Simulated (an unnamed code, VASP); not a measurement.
Al: VASP beside the unnamed code

```
Al
1.0
    14.00000    0.00000    0.00000
     0.00000   14.40000    0.00000
     0.00000    0.00000   14.80000
Al
1
Direct
  0.50000 0.50000 0.50000
```

Alike in both runs: task single point; functional PBE; k mesh 1 × 1 × 1; occupations fermi-dirac, width 0.01 eV; collinear spin.

|  | VASP | unnamed code |
| --- | --- | --- |
| version | VASP 6.6.1 | unnamed code |
| potentials or method | VASP PAW PBE potentials, release 64 (Al) | plane waves (420 eV) with PAW, scalar-relativistic |
| plane-wave cutoff (eV) | 520 | 420 |
| valence electrons in the cell | 3 | 3 |

VASP gave:

* net moment per atom (μB): 1.00
* size of the moment on the site where the two differ most (μB): 0.14

Problem. Which values does the unnamed code return?

Solution. net moment per atom (μB): 1.00; size of the moment on the site where the two differ most (μB): 1.00.

Site moments also hang on the region over which each program counts them. The unnamed code warned: «lower_state_not_reached».

Expect the measured gap to be larger: semilocal functionals such as PBE lack the derivative discontinuity.

Time and hardware:

|  | VASP | unnamed code |
| --- | --- | --- |
| wall time | not given | 234 s |
| run on | 1 core | 4 threads |
| processor | Intel Xeon Platinum 8259CL (Skylake/Cascade Lake) | Intel Xeon Platinum 8488C (Sapphire Rapids) |
| launch command | `mpirun -np 1 vasp_gam > vasp.out` | `dft run input.yaml --threads 4 --pin off --max-ram 8192MiB --backend cpu --events-out ev --progress --plain --runs-dir out` |

Each run was timed once on a shared host, so it is rough. A run may also have computed things that aren't shown. The unnamed code was a development build. These times show the scale of the cost.
